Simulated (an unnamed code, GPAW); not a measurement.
## A script for RbH (PBE in single-zeta orbitals)

These are simulated results from GPAW 26.7.0, not measurements. The cell was built from a prototype and was relaxed with r2SCAN in plane waves (unnamed code). It may be hypothetical. It is a single sheet, repeated along a and b, with vacuum along c. All runs are without spin polarisation.

The sheet's in-plane cell has a = 4.769 Å, b = 4.769 Å (γ = 120.0°), and its outermost atoms lie 0.00 Å apart along the normal. Rb has 3 H at 2.75 Å; H has 3 Rb at 2.75 Å.

The basis is minimal: single zeta, one radial function for each shell that the log's basis lists. It describes the filled bands fairly and the empty ones poorly.

The script, run.py:

```python
import json
from ase import Atoms
from gpaw import GPAW, PW, FermiDirac

atoms = Atoms(['Rb', 'H'],
              cell=[[4.769039, 0.0, 0.0], [-2.384519, 4.130109, -0.0], [0.0, -0.0, 24.6]],
              scaled_positions=[[0.333333, 0.666667, 0.333278], [0.666667, 0.333333, 0.333389]],
              pbc=True)
calc = GPAW(mode='lcao', basis='sz(dzp)', h=0.2, xc='PBE', kpts={'size': (6, 6, 1), 'gamma': True},
            occupations=FermiDirac(0.02), maxiter=100, legacy_gpaw=True, txt='gpaw.txt')
atoms.calc = calc
res = {'energy': atoms.get_potential_energy(force_consistent=True)}
res['electrons'] = calc.get_number_of_electrons()
res['k'] = calc.get_ibz_k_points().tolist()
res['levels'] = [calc.get_eigenvalues(kpt=i).tolist() for i in range(len(res['k']))]
points = [[0.0, 0.0, 0.0], [0.5, 0.0, 0.0], [0.333333, 0.333333, 0.0], [0.35, 0.0, 0.0]]
bands = calc.fixed_density(kpts=points, symmetry='off', txt='bands.txt')
res['points'] = [bands.get_eigenvalues(kpt=i).tolist() for i in range(len(points))]
json.dump(res, open('results.json', 'w'))
print('free energy (eV):', round(res['energy'], 5))
```

Command: `python run.py`.

The log gpaw.txt, trimmed of paths, versions and times, then the last line on the terminal. An iter line gives the energy in eV and the logarithms of the changes of orbitals (plane waves alone) and density (c: converged):

```
___ ___ ___ _ _ _
 |   |   |_  | | | |

 | | | | | . | | | |

 |__ |  _|___|_____|  26.7.0
 |___|_|

Input parameters:
  basis: sz(dzp)
  h: 0.2
  kpts: {gamma: True,
         size: (6, 6, 1)}
  maxiter: 100
  mode: lcao
  occupations: {fixmagmom: False,
                name: fermi-dirac,
                width: 0.02}
  xc: PBE

System changes: positions, numbers, cell, pbc, initial_charges, initial_magmoms

Initialize ...

species:
  Rb:
    name:    Rubidium
    Z:       37.0
    valence: 9
    core:    28
    charge:  0.0  # [|e|]
    compensation charges:
      type: gauss
      rc: 0.38  # [Å]
      lmax: 2
    cutoffs:
      filter: 2.43  # [Å]
      core: 1.99  # [Å]
    projectors
    | kind |    occ | energy [eV] | rcut [Å] |

    |------|--------|-------------|----------|

    |   4s |  2.000 |     -31.879 |    1.376 |

    |   5s |  1.000 |      -2.231 |    1.376 |

    |   4p |  6.000 |     -15.966 |    1.270 |

    |    p |        |      11.245 |    1.270 |

    |    d |        |       0.000 |    1.217 |

    LCAO basis set for Rb:
      Name: sz(dzp)
      Number of radial functions: 4
      Number of spherical harmonics: 8
        l=0, rc=4.6094 Bohr: 4s-sz confined orbital
        l=0, rc=13.4375 Bohr: 5s-sz confined orbital
        l=1, rc=5.6094 Bohr: 4p-sz confined orbital
        l=1, rc=16.0000 Bohr: 5p-sz confined orbital
      Number of RI-basis functions 0

  H:
    name:    Hydrogen
    Z:       1.0
    valence: 1
    core:    0
    charge:  0.0  # [|e|]
    compensation charges:
      type: gauss
      rc: 0.15  # [Å]
      lmax: 2
    cutoffs:
      filter: 0.85  # [Å]
      core: 0.53  # [Å]
    projectors
    | kind |    occ | energy [eV] | rcut [Å] |

    |------|--------|-------------|----------|

    |   1s |  1.000 |      -6.494 |    0.476 |

    |    s |        |      20.717 |    0.476 |

    |    p |        |       0.000 |    0.476 |

    LCAO basis set for H:
      Name: sz(dzp)
      Number of radial functions: 1
      Number of spherical harmonics: 1
        l=0, rc=6.4219 Bohr: 1s-sz confined orbital
      Number of RI-basis functions 0

Reference energy: -81115.842585  # eV

Spin-paired calculation

Convergence criteria:
 Maximum [total energy] change in last 3 cyles: 0.0005 eV / valence electron
 Maximum integral of absolute [dens]ity change: 0.0001 electrons / valence electron
 Maximum integral of absolute [eigenst]ate change: 4e-08 eV^2 / valence electron
 Maximum number of scf [iter]ations: 100
 (Square brackets indicate name in SCF output, whereas a 'c' in
 the SCF output indicates the quantity has converged.)

Symmetries present (total): 1

  ( 1  0  0)
  ( 0  1  0)
  ( 0  0  1)

36 k-points: 6 x 6 x 1 Monkhorst-Pack grid + [1/12,1/12,0.000000]
20 k-points in the irreducible part of the Brillouin zone
       k-points in crystal coordinates                weights
   0:     0.00000000    0.00000000    0.00000000          1/36
   1:     0.00000000    0.16666667    0.00000000          2/36
   2:     0.00000000    0.33333333    0.00000000          2/36
   3:     0.00000000    0.50000000    0.00000000          1/36
   4:     0.16666667   -0.33333333    0.00000000          2/36
   5:     0.16666667   -0.16666667    0.00000000          2/36
   6:     0.16666667    0.00000000    0.00000000          2/36
   7:     0.16666667    0.16666667    0.00000000          2/36
   8:     0.16666667    0.33333333    0.00000000          2/36
   9:     0.16666667    0.50000000    0.00000000          2/36
          ...
  19:     0.50000000    0.50000000    0.00000000          1/36

Wave functions: LCAO
  Diagonalizer: Serial LAPACK
  Atomic Correction: dense with blas
  Data-type: complex

Occupation numbers: Fermi-Dirac:
  width: 0.0200  # eV

Eigensolver
   LCAO using direct dense diagonalizer

Densities:
  Coarse grid: 20*20*124 grid
  Fine grid: 40*40*248 grid
  Total Charge: 0.000000

Density mixing:
  Method: separate
  Backend: msr1
  Linear mixing parameter: 0.05
  old densities: 10
  Width of damping distribution: 1.1
  Damping of long wavelength oscillations: 20

Hamiltonian:
  XC and Coulomb potentials evaluated on a 40*40*248 grid
  Using the PBE Exchange-Correlation functional
  Interpolation: tri-quintic (5. degree polynomial)
  Poisson solver: FastPoissonSolver using
    Stencil: 8*3+1=25 point O(h^6) finite-difference Laplacian
    FFT axes: [np.int64(0), np.int64(1), np.int64(2)]
    FST axes: []

XC parameters: PBE with 2 nearest neighbor stencil

Total number of cores used: 1

Number of atoms: 2
Number of atomic orbitals: 9
Number of bands in calculation: 6
Number of valence electrons: 10
Bands to converge: occupied
Positions:
   0 Rb    -0.000002    2.753407    8.198639    ( 0.0000,  0.0000,  0.0000)
   1 H      2.384522    1.376702    8.201369    ( 0.0000,  0.0000,  0.0000)

Unit cell:
           periodic     x           y           z      points  spacing
  1. axis:    yes    4.769039    0.000000    0.000000    20     0.2065
  2. axis:    yes   -2.384519    4.130109   -0.000000    20     0.2065
  3. axis:    yes    0.000000   -0.000000   24.600000   124     0.1984

  Lengths:   4.769039   4.769039  24.600000
  Angles:   90.000000  90.000000 119.999994

Effective grid spacing dv^(1/3) = 0.2138

iter:   1    -5.029663        c
iter:   2    -4.833421        c -0.88
iter:   3    -3.830834        c -0.91
iter:   4    -3.803070        c -1.64
iter:   5    -3.810034        c -1.87
iter:   6    -3.806153        c -2.11
iter:   7    -3.805986c       c -2.74
iter:   8    -3.805981c       c -3.40
iter:   9    -3.805980c       c -4.08c

Converged after 9 iterations.

Energy contributions relative to reference atoms: (reference = -81115.842585)

Kinetic:         -0.495104
Potential:       +0.984242
External:        +0.000000
XC:              -4.288232
Entropy (-ST):   -0.000000
Local:           -0.006886
SIC:             +0.000000
--------------------------
Free energy:     -3.805980
Extrapolated:    -3.805980

Showing only first 2 kpts
 Kpt  Band  Eigenvalues  Occupancy
  0     3    -13.79651    2.00000
  0     4     -4.08436    2.00000
  0     5     -0.25116    0.00000

  1     3    -13.80310    2.00000
  1     4     -3.86723    2.00000
  1     5     -0.03143    0.00000

Fermi level: -1.90147

Gap: 2.776 eV
Transition (v -> c):
  (s=0, k=14, n=4, [0.33, 0.33, 0.00]) -> (s=0, k=0, n=5, [0.00, 0.00, 0.00])
Direct/indirect transitions are different
Direct gap: 3.704 eV
Transition at: (s=0, k=19, n=4, [0.50, 0.50, 0.00])

free energy (eV): -3.80598
```

The gap in the log is over the mesh alone; results.json adds the listed points. PBE in single-zeta orbitals gives a gap of 2.78 eV. On the same cell, plane-wave PBE (unnamed code, 6×6×1 k points and the special points) gives a gap of 2.86 eV and r2SCAN a gap of 3.40 eV; on shared hosts these took about 6.2 and 23 core-seconds on the 2-atom cell. Semilocal gaps usually lie below measured ones.
